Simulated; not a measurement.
YbSn₃, a strained cell with displaced atoms

```
CELL_PARAMETERS angstrom
9.56827 -0.02013 -0.00456
-0.01007 4.69307 0.02099
-0.00228 0.02099 4.84603
ATOMIC_POSITIONS crystal
Yb 0.00331 0.94190 0.02367
Yb 0.51926 0.96204 0.03314
Sn 0.98694 0.57426 0.50626
Sn 0.49001 0.46257 0.44028
Sn 0.28264 0.01494 0.39216
Sn 0.73149 0.00869 0.57256
Sn 0.24930 0.54804 0.94460
Sn 0.76988 0.52928 0.97134
```

Level: PBE, no spin polarisation; 420 eV; 2×4×4 (shifted by 0, 0.5, 0 steps) mesh; fermi-dirac occupations (width 0.1 eV); the program, fixed geometry.

**Question.** What do density and ELF say about some of the short contacts?

**Answer.** Yb–Sn at 2.87 Å: least valence density 0.26 e/Å³ and ELF 0.21 there. Sn–Sn at 2.89 Å: least valence density 0.29 e/Å³ and ELF 0.48 there. Both are smooth PAW fields, read partly inside the augmentation spheres.

**Question.** What is the formation energy?

**Answer.** -0.18 eV an atom against the elements' usual phases (free molecules for gases, crystals otherwise, with no correction for O₂ or N₂), so it is bound against them; other compounds may still compete. Relaxing would lower it.

**Question.** Is the cell too large or too small?

**Answer.** The pressure is 3.3 GPa (compression positive), so with the atoms held at these fractions the cell would first expand; the forces are large, so a full relaxation may end otherwise. The principal stresses 1.6, 3.3, 5.0 GPa differ, so its shape would change too.

**Question.** Is there a gap?

**Answer.** It is a metal, with about 3.9 states/eV a cell as the mean within 0.25 eV of the Fermi level, mostly Sn p (49 %), Yb f (23 %) and Yb d (16 %).

**Question.** Which atom feels the largest force, and which way?

**Answer.** The largest is on Yb1: 2.16 eV/Å, components (0.08, 2.14, -0.32). It makes 135° with the line to a nearest neighbour, Sn3 at 2.90 Å, pointing away from it.

**Question.** How is the charge shared?

**Answer.** Bader charges in e: Yb +1.19, Sn -0.44 to -0.35. In the mean Yb gives up most and Sn takes most.

Origin: a strained cell with displaced atoms, so it need not be a known compound. Caveats: no spin polarisation, so a magnetic state may lie lower; the k mesh is coarse if the cell is a metal; atoms or cell far from equilibrium; f levels without a U or exact exchange are poorly placed.

Time and hardware: the run behind this (8 atoms in its input) took 69 s of wall time on one thread (processor not recorded). The program was a development build.
